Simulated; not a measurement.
## Structure optimisation: rhodium, bcc

The calculation used DFT, LDA (PW92), plane waves (420 eV) with PAW, scalar-relativistic. The PAW files were generated under PBE, with cores re-solved for the functional.

k-point mesh 15×15×15, Fermi-Dirac smearing 0.1 eV, no spin polarisation. Cell and atoms relax.

Starting structure:

```yaml
crystal:
  lattice:
    - [-1.5092612352, 1.5092612352, 1.5092612352]
    - [1.5092612352, -1.5092612352, 1.5092612352]
    - [1.5092612352, 1.5092612352, -1.5092612352]
  atoms:
    - { symbol: Rh, position: [0.0, 0.0, 0.0] }
hamiltonian:
  xc: lda
  pseudopotentials:
    kind: paw
    paw:
      Rh: "pseudopotentials/Rh.paw"
basis:
  ecutwfc: 420
  fft_grid_basis: typed
kpoints:
  mp_grid: { grid: [15, 15, 15], shift: [0, 0, 0] }
magnetization:
  spin_polarized: false
scf:
  occupations: { method: fermi_dirac, width: 0.1 }
relax:
  max_steps: 60
  f_tol: 0.01
  cell: {}
```

What cell does the relaxation end in?

Im-3m with a = 3.008 Å; 13.61 Å³ per atom against 13.75 at the start (-1.0 %).

How much energy does the relaxation gain?

1.2 meV per atom.

The run behind this took 3.9 s of wall time on 2 threads (processor not recorded). The program was a development build.
